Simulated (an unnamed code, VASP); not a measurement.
# B9HN9: VASP beside the unnamed code

```
B N H
1.0
     7.53000    0.00000    0.00000
    -3.76500    6.52117    0.00000
     0.00000    0.00000   11.00000
B N H
9 9 1
Cartesian
  -0.0440 -0.0292 0.9390
  -1.3023 2.1502 0.9390
  -2.5540 4.3220 0.9082
  2.4658 -0.0292 0.9393
  1.2108 2.1482 1.1413
  -0.0474 4.3238 0.9393
  4.9759 -0.0255 0.9538
  3.7241 2.1503 0.9379
  2.4692 4.3238 0.9379
  1.2109 0.6837 0.9552
  -0.0574 2.8806 0.9552
  -1.2995 5.0464 0.9106
  3.7202 0.6995 0.9552
  2.4791 2.8804 0.9540
  1.2109 5.0458 0.9552
  6.2315 0.6995 0.9549
  4.9760 2.8734 0.9104
  3.7214 5.0463 0.9104
  1.2123 2.1491 2.5834
```

Alike in both runs: functional r2SCAN; k mesh 2 × 2 × 1; occupations gaussian, width 0.05 eV; collinear spin.

The unnamed code relaxed the structure, and its values are those at the end. VASP's run is a single point on that final structure, the one shown.

|  | VASP | unnamed code |
| --- | --- | --- |
| version | VASP 6.6.1 | unnamed code |
| potentials or method | VASP PAW PBE potentials, release 64 (B, N, H) | scalar-relativistic, plane waves, PAW |
| plane-wave cutoff (eV) | 520 | 500 |
| valence electrons in the cell | 73 | 73 |

The unnamed code gave:

- gap on the k mesh at the Fermi level (eV): 1.67
- rms of the force components (eV/Å): 0.007
- net moment per atom (μB): 0.05
- size of the moment on the site where the two differ most (μB): 0.31

Problem. What did VASP give for the same quantities?

Solution. gap on the k mesh at the Fermi level (eV): 1.68; rms of the force components (eV/Å): 0.009; net moment per atom (μB): 0.05; size of the moment on the site where the two differ most (μB): 0.27.

Site moments also hang on the region over which each program counts them. With one functional, cell and mesh, what is left measures potentials, basis and numerics. The unnamed code warned: «xc_potential_rough_in_thin_density».

Caveats: the k mesh is coarse (spacing up to 0.48 Å⁻¹), so the values aren't converged; the PAW data sets were made with another functional, which shifts forces and pressure a little (VASP). r2SCAN opens gaps a little over a GGA but as a rule still falls short of measured ones.

Run times:

- unnamed code: 7.4 min of wall time on 2 threads (processor not recorded), started by `dft run input.yaml --threads 2 --pin off --max-ram 5120MiB --backend cpu --events-out ev --progress --plain --runs-dir out`.

Each time is that of a single run on a shared host, so it is rough. The unnamed code's time covers its whole relaxation, of 9 steps. The unnamed code was a development build.
